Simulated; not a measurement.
Computed with an electronic-structure code, not measured. Plane-wave DFT: an element X is put into a periodic supercell of the crystal below and the atoms relax. X is one of the candidates, and is told by the neutral defect's formation energy over the elements (uncorrected), its moments where the run had spin, and its relaxed neighbours, eight at most.

```
cell
1.0
     4.4819    0.0000    0.0000
     0.0000    4.4819    0.0000
     0.0000    0.0000   10.5942
La Au Sb
2 2 4
Direct
  0.5000 0.0000 0.2476
  0.0000 0.5000 0.7524
  0.0000 0.0000 0.5000
  0.5000 0.5000 0.5000
  0.0000 0.0000 0.0000
  0.5000 0.5000 0.0000
  0.5000 0.0000 0.6716
  0.0000 0.5000 0.3284
```

- host atoms in supercell: 32
- functional: PBE
- wave cutoff: 420 eV
- k mesh: 3, 3, 2
- k shift: 0, 0, 0.5 mesh steps
- gaussian smearing: 0.05 eV
- start displacement: 0 angstrom
- electrons started on: no chosen atoms
- candidate elements: H, O, Mg, Ca, Ti, Sr
- found formation energy: 3.21 eV
- found largest move from host sites: 0.305 angstrom

```csv
supercell vector,supercell times a (host cell vectors),supercell times b (host cell vectors),supercell times c (host cell vectors)
A,2,0,0
B,0,2,0
C,0,0,1
```

```
change element  change kind  change place a (host cell vectors)  change place b (host cell vectors)  change place c (host cell vectors)
             X        on La                                 0.5                                   0                              0.2476
```

| found neighbour element | found neighbour distance (angstrom) |
| --- | --- |
| Sb | 3.094 |
| Sb | 3.094 |
| Sb | 3.094 |
| Sb | 3.094 |
| Sb | 3.2 |
| Sb | 3.2 |
| Sb | 3.2 |
| Sb | 3.2 |

Which element is X?

Ti.

Caveats: the atoms kept the symmetry of the start, so a distorted state could lie lower; the supercell is small.

Wall times: PBE single point (32 atoms), 5.5 s; PBE cell relaxation (2 runs, 8 atoms), 12 to 21 s each; PBE relaxation (32 atoms), 95 s. They ran on 8 threads of Intel Xeon Platinum 8375C (Ice Lake). Launch command: `dft run input.yaml --threads 8 --pin off --max-ram 14336MiB --backend cpu --events-out ev --progress --plain --runs-dir out`. The times give a sense of scale, and aren't a controlled comparison. The machines were shared with other jobs. The program was a development build.
